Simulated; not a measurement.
**Li started at a second open point in β-Si3N4, 43 atoms, charge +1 (first site at 0.879, 0.486, 0.417 in fractions of the cell)**

All numbers come from an electronic-structure code (PAW, plane waves, no spin–orbit coupling) at the single k point (¼, ¼, ¼) without its symmetry partners. The atoms were relaxed with PBEsol in a fixed cell; other functionals are single points on those atoms unless said otherwise. The valence top and gap of the host come from its small cell on a dense mesh, with the band extrema sought between the mesh points, lined up by the mean potential, PBEsol gap 4.19 eV, HSE06 gap 5.76 eV. The charge correction uses an assumed dielectric constant of 8.

Cell: a = 7.625 Å, b = 7.625 Å, c = 8.731 Å, α = 90.00°, β = 90.00°, γ = 120.00°.

Nearest atoms after relaxation, from the placed atom (for vacancies from the middle of the vacant sites): N at 1.82 Å, N at 1.99 Å, N at 1.99 Å, N at 2.10 Å, N at 2.10 Å, Si at 2.24 Å, Si at 2.24 Å, Si at 2.30 Å.

Chemical potentials μ are those of reference phases of the elements at zero temperature by the same functional (the usual solids, diamond for C, grey Sn, and the molecules H2, N2, O2, F2, Cl2, Br2 and S8).

```
functional  E(defect) − E(host) − Σ nμ + q·E_VBM (eV)  monopole (eV)  alignment (eV)  formation energy at E_F = VBM (eV)  moment (μB)             wall time, shared host
    PBEsol                                      -0.74           0.33            0.04                               -0.37  0 (no spin)  8.6 s on NVIDIA H100 (relaxation)
     HSE06                                      -1.50           0.33            0.05                               -1.12  0 (no spin)                12 s on NVIDIA H100
```

All elements are taken at their own reference at once; growth conditions shift these energies, within the limits that competing phases set.

One k point and a cell of this size can leave errors of several tenths of an eV in such numbers.
